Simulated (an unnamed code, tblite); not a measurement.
# SrTe with GFN2-xTB from a Python script

These are simulated results from tblite 0.8.0, not measurements. The cell was built from a prototype and was relaxed with r2SCAN in plane waves (unnamed code). Not every such cell is a known phase. All runs are without spin polarisation.

The symmetry is P6_3/mmc (No. 194, hexagonal); conventional cell a = 4.661 Å, c = 8.107 Å, 38.14 Å³ an atom. Sr is surrounded by 6 Te at 3.37 Å; Te is surrounded by 6 Sr at 3.37 Å.

tblite solves periodic systems at the zone centre alone, so the script builds a cluster of 3×3×1 conventional cells (36 atoms), which folds in a coarse mesh of k points.

The script, run.py:

```python
import json
from ase import Atoms
from ase.build import make_supercell
from ase.units import Bohr, GPa, Hartree
from tblite.interface import Calculator

atoms = Atoms(['Sr', 'Sr', 'Te', 'Te'],
              cell=[[4.6614069, 0.0, 0.0], [-2.33070345, 4.0368968, 0.0], [0.0, 0.0, 8.10679092]],
              scaled_positions=[[0.0, 0.0, 0.0], [0.0, 0.0, 0.5], [0.333333333, 0.666666667, 0.25], [0.666666667, 0.333333333, 0.75]],
              pbc=True)
cluster = make_supercell(atoms, [[3, 0, 0], [0, 3, 0], [0, 0, 1]])
calc = Calculator('GFN2-xTB', cluster.numbers, cluster.positions / Bohr, lattice=cluster.cell[:] / Bohr, periodic=cluster.pbc)
calc.set('temperature', 0.02 / Hartree)
calc.set('max-iter', 150)
res = calc.singlepoint()
levels = res.get('orbital-energies') * Hartree
nv = round(res.get('orbital-occupations').sum() / 2)
cells = len(cluster) // len(atoms)
out = {'energy_per_cell': res.get('energy') * Hartree / cells, 'homo': levels[nv - 1], 'lumo': levels[nv],
       'stress': (-res.get('virial') * Hartree / cluster.get_volume() / GPa).tolist(), 'charges': res.get('charges')[:len(atoms)].tolist(), 'electrons': 2 * nv / cells}
json.dump(out, open('results.json', 'w'))
for key, value in out.items():
    print(key, value)
```

Command: `python run.py`.

Output:

```
------------------------------------------------------------
  cycle        total energy    energy error   density error
------------------------------------------------------------
      1     -53.99356713976  -5.4090008E+01   7.0748579E-01
      2      15.26472858621   6.9258296E+01   1.7360166E+00
      3      62.70590910396   4.7441181E+01   2.1537695E+00
      4     -44.74761323286  -1.0745352E+02   8.8116132E-01
      5     -65.28256082239  -2.0534948E+01   4.0091176E-01
      6     -64.59519255785   6.8736826E-01   4.5877410E-01
      7     -65.50122744800  -9.0603489E-01   4.1911811E-01
      8     -65.18451569855   3.1671175E-01   3.3142186E-01
      9     -65.19134515241  -6.8294539E-03   2.7325066E-01
     10     -65.37171884688  -1.8037369E-01   2.0978981E-01
     11     -65.46026794722  -8.8549100E-02   1.8440997E-01
     12     -65.46923909458  -8.9711474E-03   1.5640781E-01
     13     -65.51595888771  -4.6719793E-02   1.0069941E-01
     14     -65.58830602048  -7.2347133E-02   7.3323505E-02
     15     -65.64154037119  -5.3234351E-02   5.0599597E-02
     16     -65.65755740913  -1.6017038E-02   3.9415546E-02
     17     -65.67496620221  -1.7408793E-02   2.1940269E-02
     18     -65.68047185160  -5.5056494E-03   1.5342326E-02
     19     -65.68075873089  -2.8687928E-04   1.1277765E-02
     20     -65.68143342817  -6.7469728E-04   9.0804685E-03
     21     -65.68143468707  -1.2589032E-06   9.0585567E-03
     22     -65.68143010548   4.5815977E-06   9.1360803E-03
     23     -65.68152219215  -9.2086671E-05   7.4259864E-03
     24     -65.68153243459  -1.0242448E-05   7.1765320E-03
     25     -65.68151323688   1.9197711E-05   7.6534090E-03
     26     -65.68156732900  -5.4092112E-05   5.9657160E-03
     27     -65.68160856853  -4.1239537E-05   4.6725721E-03
     28     -65.68160833867   2.2985975E-07   4.6841329E-03
     29     -65.68160939443  -1.0557590E-06   4.4268726E-03
     30     -65.68163319737  -2.3802940E-05   2.6776316E-03
     31     -65.68163328183  -8.4458378E-08   2.6419847E-03
     32     -65.68163463076  -1.3489260E-06   2.3405218E-03
     33     -65.68161123623   2.3394525E-05   1.8735148E-03
     34     -65.68163917240  -2.7936171E-05   6.7389761E-04
     35     -65.68163624899   2.9234096E-06   7.2535629E-04
     36     -65.68163549068   7.5831628E-07   7.2848333E-04
     37     -65.68158478193   5.0708748E-05   1.4906983E-03
     38     -65.68161074264  -2.5960712E-05   1.6190062E-03
     39     -65.68156628256   4.4460081E-05   1.2697356E-03
     40     -65.68158610636  -1.9823805E-05   1.5695743E-03
     41     -65.68161943945  -3.3333083E-05   7.8371393E-04
     42     -65.68154875851   7.0680941E-05   1.3568382E-03
     43     -65.68163786865  -8.9110142E-05   6.2330280E-04
     44     -65.68159514665   4.2722000E-05   1.0278609E-03
     45     -65.68159337223   1.7744196E-06   1.0492442E-03
     46     -65.68155728495   3.6087283E-05   1.3737979E-03
     47     -65.68160107921  -4.3794262E-05   9.5124244E-04
     48     -65.68160456596  -3.4867489E-06   9.0321441E-04
     49     -65.68159493891   9.6270449E-06   1.0117962E-03
     50     -65.68157391005   2.1028859E-05   1.2687688E-03
     51     -65.68160305332  -2.9143265E-05   9.9254826E-04
     52     -65.68160644071  -3.3873925E-06   9.5416884E-04
     53     -65.68161172621  -5.2854972E-06   9.1526372E-04
     54     -65.68161940282  -7.6766155E-06   8.1936846E-04
     55     -65.68162099317  -1.5903484E-06   7.9194688E-04
     56     -65.68162001128   9.8189550E-07   8.2611968E-04
     57     -65.68163267332  -1.2662047E-05   5.7779281E-04
     58     -65.68163627986  -3.6065320E-06   4.6024286E-04
     59     -65.68163598339   2.9646824E-07   4.7468186E-04
     60     -65.68163738230  -1.3989152E-06   4.3428622E-04
     61     -65.68163982782  -2.4455122E-06   3.1435899E-04
     62     -65.68164076186  -9.3404530E-07   2.3999551E-04
     63     -65.68164077511  -1.3248268E-08   2.3877734E-04
     64     -65.68164088909  -1.1398159E-07   2.3144514E-04
     65     -65.68164185029  -9.6119567E-07   9.2780622E-05
     66     -65.68164183580   1.4486943E-08   9.1722032E-05
     67     -65.68164184541  -9.6149364E-09   8.9737166E-05
     68     -65.68164188082  -3.5407112E-08   7.4303283E-05
     69     -65.68164182936   5.1465534E-08   7.5821784E-05
     70     -65.68164182241   6.9472605E-09   7.6377772E-05
     71     -65.68164174617   7.6237939E-08   8.9420307E-05
     72     -65.68164176681  -2.0634403E-08   7.1007007E-05
     73     -65.68164175188   1.4923700E-08   7.4569019E-05
     74     -65.68164170490   4.6985363E-08   8.2155828E-05
     75     -65.68164171451  -9.6094794E-09   7.9320768E-05
     76     -65.68164141652   2.9798464E-07   1.1865633E-04
     77     -65.68164150889  -9.2368381E-08   1.0378560E-04
     78     -65.68164123030   2.7859271E-07   1.2991400E-04
     79     -65.68164142595  -1.9565005E-07   1.1129201E-04
     80     -65.68164147357  -4.7627495E-08   1.0637869E-04
     81     -65.68164140606   6.7510442E-08   1.1417780E-04
     82     -65.68164144074  -3.4675011E-08   1.1024903E-04
     83     -65.68164167967  -2.3893399E-07   7.7824940E-05
     84     -65.68164166717   1.2499029E-08   7.9726744E-05
     85     -65.68164187931  -2.1213748E-07   2.9434119E-05
     86     -65.68164190578  -2.6472279E-08   9.3716793E-06
------------------------------------------------------------

energy_per_cell -198.58761251250309
homo -7.68022836226018
lumo -7.680226035115617
stress [[1.4430049772459566, -7.576189938497765e-05, -4.892366769613795e-07], [-7.576189938495672e-05, 1.4429181953598995, -5.063679676557612e-07], [-4.892366769757127e-07, -5.063679676258399e-07, 1.6750803239731797]]
charges [0.2611067277313366, 0.261107642272008, -0.26113146380154983, -0.261122290349229]
electrons 16.0
```

The cycle table is in hartree for the whole cluster, and the lines after it are in eV (the energy for one cell). The printed stress is in GPa and positive in compression, and the pressure is its mean diagonal.

GFN2-xTB gives no gap at the points read. On the same cell, plane-wave PBE (unnamed code, 6×6×4 k points and the special points) gives a gap of 1.87 eV and r2SCAN a gap of 2.30 eV; on shared hosts these took about 8.9 and 18 core-seconds on the 4-atom cell. Spin-orbit coupling, left out in all these runs, can cut or reorder the gap by tenths of an eV, up to about 1 eV with Pb or Bi. This method closes a gap that PBE finds, a failure in kind.

The same script was run on cells scaled at fixed shape and fractional coordinates:

```csv
volume (Å³/atom),energy (meV/atom),"pressure (GPa, positive in compression)",gap (eV)
33.56,124.4,3.70,0.41
35.85,85.4,2.07,0.06
38.14,0.0,1.52,0.00
40.43,-8.2,-0.02,0.00
42.71,-1.5,-0.85,0.00
```

The pressure crosses zero near 40.4 Å³/atom, but the curve is too rough for a fit. Between some volumes the energy jumps against the pressure, likely to another self-consistent state.

xTB was fitted mostly to molecules, and a small cluster samples few k points, so gaps, pressures and kinks along a curve can be far from a solid's.

Spin-orbit coupling is left out, which matters wherever the heavy atoms make up the band edges.
